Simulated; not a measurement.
What strain does to NaMgF₃ (cubic perovskite)

NaMgF₃ in the cubic perovskite structure, relaxed with r2SCAN. It is cubic, Pm-3m (No. 221); conventional cell a = 3.887 Å, 11.74 Å³ an atom. Na has 12 F at 2.75 Å; Mg has 6 F at 1.94 Å; F has 2 Mg at 1.94 Å and 4 Na at 2.75 Å.

The axes x, y and z are those of this cell:
```yaml
crystal:
  lattice:
    - [3.88688, 0.00000, 0.00000]
    - [0.00000, 3.88688, 0.00000]
    - [0.00000, 0.00000, 3.88688]
  atoms:
    - { symbol: Na, position: [0.00000, 0.00000, 0.00000] }
    - { symbol: Mg, position: [0.50000, 0.50000, 0.50000] }
    - { symbol: F, position: [0.50000, 0.50000, 0.00000] }
    - { symbol: F, position: [0.50000, 0.00000, 0.50000] }
    - { symbol: F, position: [0.00000, 0.50000, 0.50000] }
```

Unstrained: PBE gives an indirect gap of 6.169 eV, from R to Γ; the least direct gap is 6.622 eV at Γ. With r2SCAN the valence top lies at R and the conduction bottom at Γ, 7.068 eV higher; the smallest vertical gap, at Γ, is 7.519 eV. HSE06 gives an indirect gap of 8.353 eV, from R to Γ; the least direct gap is 8.807 eV at Γ. Meshes: PBE 6×6×6, r2SCAN 6×6×6, HSE06 4×4×4. Strains are changes of length per length, and xy shears are angles. After each strain the atoms were relaxed again with r2SCAN within the symmetry that the strain leaves, so tilts or polar shifts that break it weren't tested; points keep the names that they have in the unstrained zone. (Calculated; spin-unpolarised; the phase may be known or hypothetical.)

Changes of the least gap in eV (an overlap counts as a negative gap):

| strain | volume change (%) | space group | PBE | r2SCAN | HSE06 | energy rise, r2SCAN (meV/atom) |
| --- | --- | --- | --- | --- | --- | --- |
| epitaxial -5.0 % in the xy plane, free normal strain +2.52 % | -7.5 | P4/mmm | – | – | +0.306 | – |
| uniaxial +2.0 % along x | +2.0 | P4/mmm | -0.114 | -0.116 | -0.118 | 2.2 |
| xy shear, engineering strain (angle) -0.5 % | 0.0 | Cmmm | -0.002 | -0.002 | -0.001 | 0.0 |
| isotropic -0.5 % on every length | -1.5 | Pm-3m | +0.073 | +0.075 | +0.079 | 0.7 |

Epitaxial -5.0 % in the xy plane, free normal strain +2.52 %. HSE06: the gap goes from 8.353 to 8.659 eV (+0.306 eV).

Uniaxial +2.0 % along x, other directions held. HSE06: the gap goes from 8.353 to 8.235 eV (-0.118 eV). Stress change with r2SCAN, compression positive: xx -2.99, yy -0.69, zz -0.69 GPa.

Xy shear, engineering strain (angle) -0.5 %. HSE06: the gap goes from 8.353 to 8.352 eV (-0.001 eV). Stress change with r2SCAN, compression positive: xx 0.00, yy 0.00, zz 0.00, xy +0.20 GPa.

Isotropic -0.5 % on every length. HSE06: the gap goes from 8.353 to 8.432 eV (+0.079 eV). Stress change with r2SCAN, compression positive: xx +1.23, yy +1.23, zz +1.23 GPa. For HSE06, dE_g/d ln V = -5.2 eV over this step.

The meshes of the hybrids are coarse, so their gaps aren't converged to the digits shown.

Wall times with 5 atoms in the input: PBE single point (4 runs), 1 to 2 s each; r2SCAN single point (4 runs), 2.4 to 5 s each; HSE06 single point (5 runs), 17 to 24 s each. They ran on 2 threads (processor not recorded). Each time covers all that its run computed. The program was a development build.
